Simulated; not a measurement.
# Ta3Ge: the cost of one run

Program: an electronic-structure code. Level of theory: DFT PBE, scalar-relativistic, plane waves, PAW. These are calculated values, not measurements.

**1. The structure to begin with**

It takes space group Pm-3n (No. 223, cubic). Conventional cell: a = 5.175 Å, b = 5.175 Å, c = 5.175 Å, α = 90.00°, β = 90.00°, γ = 90.00°. Ta (site symmetry -4m2) is surrounded by 2 Ta at 2.59 Å and 4 Ge at 2.89 Å. Ge (site symmetry m-3) has 12 Ta at 2.89 Å as nearest neighbours.

As a file:

```cif
data_structure
_symmetry_space_group_name_H-M 'Pm-3n'
_symmetry_Int_Tables_number 223
_cell_length_a 5.1748
_cell_length_b 5.1748
_cell_length_c 5.1748
_cell_angle_alpha 90.000
_cell_angle_beta 90.000
_cell_angle_gamma 90.000
_cell_volume 138.57
loop_
_atom_site_label
_atom_site_type_symbol
_atom_site_symmetry_multiplicity
_atom_site_Wyckoff_symbol
_atom_site_fract_x
_atom_site_fract_y
_atom_site_fract_z
_atom_site_occupancy
Ta1 Ta 6 c 0.25000 0.00000 0.50000 1
Ge1 Ge 2 a 0.00000 0.00000 0.00000 1
```

The cell was relaxed beforehand at this level, from a database cell with other species swapped in; it is a trial structure. At a tolerance of 0.05 Å it has space group Pm-3n (No. 223); it has 17.32 Å³/atom, an uncorrected energy of -0.16 eV/atom over the elements.

**2. Static run: bands, density of states and charges**

The input, input.yaml:

```yaml
crystal:
  lattice:
    - [5.1747506892, 0.0, 0.0]
    - [0.0, 5.1747506892, 0.0]
    - [0.0, 0.0, 5.1747506892]
  atoms:
    - { symbol: Ta, position: [0.25, 0.0, 0.5] }
    - { symbol: Ta, position: [0.5, 0.75, 0.0] }
    - { symbol: Ta, position: [0.75, 0.0, 0.5] }
    - { symbol: Ta, position: [0.5, 0.25, 0.0] }
    - { symbol: Ta, position: [0.0, 0.5, 0.75] }
    - { symbol: Ta, position: [0.0, 0.5, 0.25] }
    - { symbol: Ge, position: [0.0, 0.0, 0.0] }
    - { symbol: Ge, position: [0.5, 0.5, 0.5] }
basis:
  ecutwfc: 420
kpoints:
  mp_grid: { grid: [8, 8, 8] }
  band_path:
    path:
      - [[0.0, 0.0, 0.0], [0.0, 0.5, 0.0], [0.5, 0.5, 0.0], [0.0, 0.0, 0.0], [0.5, 0.5, 0.5], [0.0, 0.5, 0.0]]
      - [[0.5, 0.5, 0.5], [0.5, 0.5, 0.0]]
    npoints: 14
hamiltonian:
  xc: pbe
scf:
  occupations: { method: gaussian, width: 0.1 }
  n_extra_bands: 20
output:
  forces: true
  stress: true
  eigenvalues: true
  populations: true
  dos: { projected: true, de: 0.02, nscf_kmesh: { grid: [10, 10, 10] } }
  bader: true
  write_density: true
  write_potential: true
  elf: true
  volumetric_format: npy
```

On the command line:

```sh
dft run input.yaml --threads 1 --pin off --max-ram 2560MiB --backend cpu --events-out ev --progress --plain --runs-dir out
```

Q: Estimate wall time and peak memory on 1 thread of Arm Neoverse V2, shared host.

About 2.1 min, with a peak of 0.74 GiB.
